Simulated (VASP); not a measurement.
# Rh (Im-3m) in VASP: settings compared, part 2 of 2

VASP 6.6.1. Earlier steps stand in the parts before.

### 5 Single point, r2SCAN (functional r2scan, volume scaled by 0.96)

File POSCAR:

```
Rh
1.0
   -1.5144787490      1.5144787490      1.5144787490
    1.5144787490     -1.5144787490      1.5144787490
    1.5144787490      1.5144787490     -1.5144787490
Rh
1
Direct
    0.0000000000      0.0000000000      0.0000000000
```

File INCAR.step1:

```
SYSTEM = Rh
PREC     = Accurate       ! precision mode
ENCUT    = 520            ! plane-wave cutoff, eV
ISMEAR   = -1             ! smearing method
SIGMA    = 0.05           ! smearing width, eV
LREAL    = .FALSE.        ! projectors in reciprocal space
LASPH    = .TRUE.         ! aspherical terms in the spheres
NELM     = 100            ! most SCF steps
NBANDS   = 14             ! bands
GGA      = PE             ! functional
ALGO     = Normal         ! electronic algorithm
EDIFF    = 1E-4           ! SCF threshold, eV
LWAVE    = .TRUE.         ! write WAVECAR
LCHARG   = .FALSE.        ! write CHGCAR
```

File INCAR.step2:

```
SYSTEM = Rh
PREC     = Accurate       ! precision mode
ENCUT    = 520            ! plane-wave cutoff, eV
EDIFF    = 1E-6           ! SCF threshold, eV
ISMEAR   = -1             ! smearing method
SIGMA    = 0.05           ! smearing width, eV
LREAL    = .FALSE.        ! projectors in reciprocal space
LASPH    = .TRUE.         ! aspherical terms in the spheres
NELM     = 100            ! most SCF steps
ALGO     = Normal         ! electronic algorithm
ISIF     = 2              ! what is computed and relaxed
LWAVE    = .FALSE.        ! write WAVECAR
LCHARG   = .TRUE.         ! write CHGCAR
METAGGA  = R2SCAN         ! meta-GGA
LMIXTAU  = .TRUE.       
LELF     = .TRUE.         ! ELF
LVHAR    = .TRUE.       
NBANDS   = 14             ! bands
ISTART   = 1
```

File KPOINTS:

```
Automatic mesh
0
G
  16 16 16
  0 0 0
```

Potentials or basis: VASP PAW PBE potentials, release 64 (Rh_pv).

Launch:

```console
$ cat potpaw_PBE.64/Rh_pv/POTCAR > POTCAR
$ cp INCAR.step1 INCAR
$ mpirun -np 1 vasp_std > vasp.out
$ cp INCAR.step2 INCAR
$ mpirun -np 1 vasp_std > vasp.out
```

OUTCAR:

```text
SYSTEM = Rh
   PREC = Accurate
   ENCUT = 520
   EDIFF = 1E-6
   ISMEAR = -1
   LREAL = .FALSE.
   LASPH = .TRUE.
   NELM = 100
   ISIF = 2
   METAGGA = R2SCAN
   ISTART = 1

 ion  position               nearest neighbor table
   1  0.000  0.000  0.000-

  LATTYP: Found a body centered cubic cell.
 ALAT       =     3.0289574980

  Lattice vectors:

 A1 = (  -1.5144787490,   1.5144787490,   1.5144787490)
 A2 = (   1.5144787490,  -1.5144787490,   1.5144787490)
 A3 = (   1.5144787490,   1.5144787490,  -1.5144787490)

Analysis of symmetry for initial positions (statically):
=====================================================================
 Subroutine PRICEL returns:
 Original cell was already a primitive cell.

 Routine SETGRP: Setting up the symmetry group for a
 body centered cubic supercell.

 Subroutine GETGRP returns: Found 48 space group operations
 (whereof 48 operations were pure point group operations)
 out of a pool of 48 trial point group operations.

The static configuration has the point symmetry O_h .

Analysis of symmetry for dynamics (positions and initial velocities):
=====================================================================
 Subroutine PRICEL returns:
 Original cell was already a primitive cell.

 Routine SETGRP: Setting up the symmetry group for a
 body centered cubic supercell.

 Subroutine GETGRP returns: Found 48 space group operations
 (whereof 48 operations were pure point group operations)
 out of a pool of 48 trial point group operations.

The dynamic configuration has the point symmetry O_h .

 Subroutine INISYM returns: Found 48 space group operations
 (whereof 48 operations are pure point group operations),
 and found     1 'primitive' translations

----------------------------------------------------------------------------------------

                                     Primitive cell

  volume of cell :      13.8947

  direct lattice vectors                    reciprocal lattice vectors
    -1.514478749  1.514478749  1.514478749     0.000000000  0.330146594  0.330146594
     1.514478749 -1.514478749  1.514478749     0.330146594  0.000000000  0.330146594
     1.514478749  1.514478749 -1.514478749     0.330146594  0.330146594  0.000000000

  length of vectors
     2.623154140  2.623154140  2.623154140     0.466897790  0.466897790  0.466897790

  position of ions in fractional coordinates (direct lattice)
     0.000000000  0.000000000  0.000000000

  ion indices of the primitive-cell ions
   primitive index   ion index
                 1           1

----------------------------------------------------------------------------------------

 KPOINTS: Automatic mesh

Automatic generation of k-mesh.
 Grid dimensions read from file:
 generate k-points for:   16   16   16

 Generating k-lattice:

  Cartesian coordinates                     Fractional coordinates (reciprocal lattice)
     0.000000000  0.020634162  0.020634162     0.062500000  0.000000000  0.000000000
     0.020634162  0.000000000  0.020634162     0.000000000  0.062500000  0.000000000
     0.020634162  0.020634162  0.000000000     0.000000000  0.000000000  0.062500000

  Length of vectors
     0.029181112  0.029181112  0.029181112

  Shift w.r.t. Gamma in fractional coordinates (k-lattice)
     0.000000000  0.000000000  0.000000000

 Subroutine IBZKPT returns following result:
 ===========================================

 Found    145 irreducible k-points:

 Following reciprocal coordinates:
            Coordinates               Weight
  0.000000  0.000000  0.000000      1.000000
  0.062500  0.000000  0.000000     12.000000
  0.125000  0.000000  0.000000     12.000000
  0.187500  0.000000  0.000000     12.000000
  0.250000  0.000000  0.000000     12.000000
  0.312500  0.000000  0.000000     12.000000
[... 16 lines left out ...]
  0.187500  0.187500  0.000000     24.000000
  0.250000  0.187500  0.000000     48.000000
 [... further k-points ...]
   k-points           NKPTS =    145   k-points in BZ     NKDIM =    145   number of bands    NBANDS=     14
   number of dos      NEDOS =    301   number of ions     NIONS =      1
   total plane-waves  NPLWV =   8000
   dimension x,y,z NGX =    20 NGY =   20 NGZ =   20
   dimension x,y,z NGXF=    40 NGYF=   40 NGZF=   40
   ions per type =               1
   NGX,Y,Z   is equivalent  to a cutoff of  12.68, 12.68, 12.68 a.u.
   NGXF,Y,Z  is equivalent  to a cutoff of  25.35, 25.35, 25.35 a.u.
 SYSTEM =  Rh
   PREC   = accura    normal or accurate (medium, high low for compatibility)
   ISTART =      1    job   : 0-new  1-cont  2-samecut
   ICHARG =      0    charge: 1-file 2-atom 10-const
   ISPIN  =      1    spin polarized calculation?
   LNONCOLLINEAR =      F non collinear calculations
   LSORBIT =      F    spin-orbit coupling
   LASPH  =      T    aspherical Exc in radial PAW
   ENCUT  =  520.0 eV  38.22 Ry    6.18 a.u.   4.88  4.88  4.88*2*pi/ulx,y,z
   NELM   =    100;   NELMIN=  2; NELMDL=  0     # of ELM steps
   EDIFF  = 0.1E-05   stopping-criterion for ELM
   LREAL  =      F    real-space projection
   EDIFFG = 0.1E-04   stopping-criterion for IOM
   NSW    =      0    number of steps for IOM
   IBRION =     -1    ionic relax: 0-MD 1-quasi-New 2-CG
   NFREE  =      0    steps in history (QN), initial steepest desc. (CG)
   ISIF   =      2    stress and relaxation
   ISYM   =      2    0-nonsym 1-usesym 2-fastsym
   POTIM  = 0.5000    time-step for ionic-motion
   TEBEG  =    0.0;   TEEND  =   0.0 temperature during run
   PSTRESS=    0.0 pullay stress
   NELECT =      15.0000    total number of electrons
   NUPDOWN=      -1.0000    fix difference up-down
   EMIN   =  10.00;   EMAX   =-10.00  energy-range for DOS
   EFERMI =   0.00;   METHOD = LEGACY
   ISMEAR =    -1;   SIGMA  =   0.05  broadening in eV -4-tet -1-fermi 0-gaus
   EFERMI_NEDOS =   21; number of points for ismear=-14 and -15
   IALGO  =     38    algorithm
   IMIX   =      4    mixing-type and parameters
     AMIX     =   0.40;   BMIX     =  1.00
     AMIX_MAG =   1.60;   BMIX_MAG =  1.00
  volume/ion in A,a.u.               =      13.89        93.77
  Fermi-wavevector in a.u.,A,eV,Ry     =   1.679405  3.173615 38.373881  2.820401
  Thomas-Fermi vector in A             =   2.763323
   LORBIT       =      0    0 simple, 1 ext, 2 COOP (PROOUT), +10 PAW based schemes
   METAGGA = R2SCAN    functional components
   LHFCALC =     F    Hartree Fock is set to
   AEXX    =    0.0000 exact exchange contribution
   IVDW    =     0    specifies the selected vdW correction
   LEPSILON=     F    determine dielectric tensor
   LRPA    =     F    only Hartree local field effects (RPA)
 non-spin polarized calculation
  energy-cutoff  :      520.00
  volume of cell :       13.89
 maximum number of plane-waves:       386
   NGX =  9   NGY =  9   NGZ =  9

 number of electron      14.9999993 magnetization

 Free energy of the ion-electron system (eV)
  ---------------------------------------------------
  ext. energy  EPLUGINS =         0.00000000
  ---------------------------------------------------
  free energy    TOTEN  =       -23.76981619 eV

  energy without entropy =      -23.74972145  energy(sigma->0) =      -23.75976882

 E-fermi :  11.3350     XC(G=0): -15.0864

 val. band max:       11.3339657578   @ k =   0.3750   0.1250   0.0625
 cond. band min:      11.3356333170   @ k =  -0.2500   0.3750   0.0625
 fundamental gap:      0.0016675592
 Fermi energy:        11.3349920367

 k-point     1 :       0.0000    0.0000    0.0000
  band No.  band energies     occupation
      1     -36.0564      2.00000
      2     -36.0564      2.00000
      3     -36.0564      2.00000
      4       3.4736      2.00000
      5       8.3514      2.00000
      6       8.3514      2.00000
      7       8.3514      2.00000
      8      10.8492      1.99988
      9      10.8492      1.99988
     10      29.2921      0.00000
     11      30.7552      0.00000
     12      30.7552      0.00000
     13      30.7552      0.00000
     14      41.2293      0.00000
[... 375 lines left out ...]
 k-point    24 :       0.2500    0.1875    0.0000
  band No.  band energies     occupation
      1     -36.6614      2.00000
      2     -36.3086      2.00000
      3     -36.1216      2.00000
      4       6.3181      2.00000
      5       7.2776      2.00000
      6       8.4503      2.00000
      7      10.4223      2.00000
      8      11.3648      0.71081
      9      13.8748      0.00000
     10      25.2446      0.00000
     11      26.7266      0.00000
     12      29.2924      0.00000
     13      31.0647      0.00000
     14      34.9265      0.00000

 [... further k-points ...]
[... 5 lines left out ...]
  --------------------------------------------------------------------------------------
  -------------------------------------------------------------------------------------
  Total        0.4620144      0.4620144      0.4620144     -0.0000000     -0.0000000     -0.0000000
  in kB       53.2741511     53.2741511     53.2741511     -0.0000000     -0.0000000     -0.0000000
  external PRESSURE =      53.2741511 kB  Pullay stress =       0.0000000 kB

 VOLUME and BASIS-vectors are now :
 -----------------------------------------------------------------------------
  energy-cutoff  :      520.00
  volume of cell :       13.89
      direct lattice vectors                 reciprocal lattice vectors
    -1.514478749  1.514478749  1.514478749     0.000000000  0.330146594  0.330146594
     1.514478749 -1.514478749  1.514478749     0.330146594  0.000000000  0.330146594
     1.514478749  1.514478749 -1.514478749     0.330146594  0.330146594  0.000000000

 POSITION                                       TOTAL-FORCE (eV/Angst)
 -----------------------------------------------------------------------------------
      0.00000      0.00000      0.00000        -0.000000      0.000000     -0.000000
 -----------------------------------------------------------------------------------
    total drift:                                0.000000     -0.000000      0.000000

  FREE ENERGIE OF THE ION-ELECTRON SYSTEM (eV)
  ---------------------------------------------------
  free  energy   TOTEN  =       -23.7698161941 eV

  energy  without entropy=      -23.7497214516  energy(sigma->0) =      -23.75976882
```

Run time: 34 s. Hardware: 1 thread of Intel Xeon 6975P-C (Granite Rapids), shared host; peak memory 0.14 GiB.

What came out:

| Item | Value |
| --- | --- |
| Free energy | -23.7698 eV |
| Pressure | 5.3 GPa |
| Band gap on the k mesh | none (metal or under the smearing width) |

Caveat: the PAW data sets were made with another functional, which shifts forces and pressure a little.

### 6 The runs side by side

```csv
task,level,cell,cutoff (eV),gap on the mesh (eV),pressure (GPa)
single point,PBE,cell and atoms relaxed from a first guess,520,none,0.0
relaxation of cell and atoms,PBE,relaxed from: cell and atoms relaxed from a first guess,600,none,0.0
single point,r2SCAN,as given,520,none,-4.9
single point,r2SCAN,"functional r2scan, volume scaled by 0.96",520,none,5.3
```

Alike in all rows: potentials or basis VASP PAW PBE potentials, release 64 (Rh_pv); no spin polarisation; k mesh 16 × 16 × 16; smearing fermi-dirac 0.05 eV.

Caveats: the PAW data sets were made with another functional, which shifts forces and pressure a little (some runs).

Total energies depend on the potentials used, so only differences within one code and one set of settings carry meaning.
